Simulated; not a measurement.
**Is this PtBr2 structure a true minimum?**

The structure comes from a generated guess, relaxed at this level; another structure or a mixture of phases may lie lower.

Method: DFT PBE, scalar-relativistic, plane waves, PAW. Cutoff 420 eV; k points 8×8×4 on the computed 3-atom cell (Γ-centred); Gaussian smearing, width 0.02 eV; no spin polarisation.

The cell below (3 atoms, space group C2/m (No. 12)) is relaxed within its symmetry.

```yaml
crystal:
  lattice:
    - [4.75734, -1.81533, -0.51346]
    - [4.75734, 1.81533, -0.51346]
    - [-2.29096, 0.00000, 6.92910]
  atoms:
    - { symbol: Pt, position: [0.00000, 0.00000, 0.00000] }
    - { symbol: Br, position: [0.56177, 0.56177, 0.24757] }
    - { symbol: Br, position: [0.43823, 0.43823, 0.75243] }
```

For the test a repeat of it with 6 atoms (edges 5.12, 7.11, 7.25 Å) was strained at random (σ = 1.5 % a component), the atoms were moved at random (σ = 0.05 Å), and all was relaxed again on a coarse 4×2×2 mesh (in the run’s order of axes) with 0.10 eV smearing, with no symmetry imposed.

Weakly bound directions are ill-defined at this level, which has no dispersion term. These runs have no spin–orbit coupling, which can matter for Pt.

Question: What happens?

Answer: It doesn't return. The energy falls by 10 meV/atom on that mesh, the volume changes by 3.8 %, and the end has space group P-1 (No. 2) at a loose tolerance. Relaxed again on a 6×4×4 mesh with 0.02 eV smearing, the new structure lies 10 meV/atom below the first (mesh in the axes of the run's cell; the cell below is made exact in the group named). Space group P-1 (No. 2), triclinic, a = 5.624 Å, b = 6.901 Å, c = 7.022 Å, α = 81.9°, β = 70.7°, γ = 76.1°. Pt on its first site is surrounded by 4 Br at 2.45 Å; Pt on its second site is surrounded by 4 Br at 2.45 Å; Br on its first site is surrounded by 2 Pt at 2.45 Å; Br on its second site is surrounded by 2 Pt at 2.45 Å.

```yaml
crystal:
  lattice:
    - [5.62361, 0.00000, 0.00000]
    - [1.65976, 6.69838, 0.00000]
    - [2.32371, 0.44343, 6.61110]
  atoms:
    - { symbol: Pt, position: [0.00000, 0.00000, 0.00000] }
    - { symbol: Pt, position: [0.00000, 0.50000, 0.00000] }
    - { symbol: Br, position: [0.96126, 0.72048, 0.25893] }
    - { symbol: Br, position: [0.75517, 0.26474, 0.23168] }
    - { symbol: Br, position: [0.24483, 0.73526, 0.76832] }
    - { symbol: Br, position: [0.03874, 0.27952, 0.74107] }
```

Wall-clock times, where recorded: PBE single point (6 atoms), 8.9 s; PBE cell relaxation (3 runs, 3 to 6 atoms), 25 s to 3.8 min each. They ran on one thread of Intel Xeon at 2.7 GHz. Launch command: `dft run input.yaml --threads 1 --pin off --max-ram 2560MiB --backend cpu --events-out ev --progress --plain --runs-dir out`. Each time covers all that its run computed. The hosts were shared with other jobs. The program was a development build.
